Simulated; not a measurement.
**ScClO, a known structure type with other elements, at an estimated volume**

```xyz
6
Lattice="3.5347 -0.0334 0.0307 -0.0372 3.8711 -0.0882 0.0753 -0.1941 8.7011" Properties=species:S:1:pos:R:3 pbc="T T T"
Cl    0.8031    0.8277    1.4929
Cl    2.6990    2.6547    7.1657
O     2.6815    2.8145    3.9610
O     0.7693    0.8778    4.5528
Sc    2.6767    0.9431    3.4996
Sc    0.9134    2.9194    5.2478
```

Level: r2SCAN, no spin polarisation; 500 eV; 5×5×2 (shifted by 0.5, 0.5, 0 steps) mesh; fermi-dirac occupations (width 0.0357 eV); the program, fixed geometry.

**Contacts.** O–Sc at 1.93 Å: least valence density 0.77 e/Å³ and ELF 0.19 there. Cl–Sc at 2.58 Å: least valence density 0.29 e/Å³ and ELF 0.15 there. These are pseudo-fields; inside the PAW spheres they differ from the all-electron ones.
**Forces.** The largest is on Sc5: 3.90 eV/Å, components (-0.78, -1.23, -3.62). It makes 122° with the line to a nearest neighbour, O3 at 1.93 Å.
**Stress.** The pressure is 0.0 GPa (compression positive), so with the atoms held at these fractions the cell is close to zero pressure; the forces are large, so a full relaxation may end otherwise. The principal stresses -4.6, -1.7, 6.3 GPa differ, so its shape would change too.
**Band edges.** Within 0.7 eV of the edges, the states project mainly on Cl p (93 %) below the gap and on Sc d (89 %) above it.
**Electronic structure.** The gap on the k mesh is 3.33 eV; the mesh may miss the band edges, so the true gap of this level can be smaller.

Origin: a known structure type with other elements, at an estimated volume, so it need not be a known compound. Caveats: an odd or shifted mesh can miss the band edges, so this level's true gap may be smaller; atoms or cell far from equilibrium.

The run behind this (6 atoms in its input) took 61 s of wall time on one thread (processor not recorded). The program was a development build.
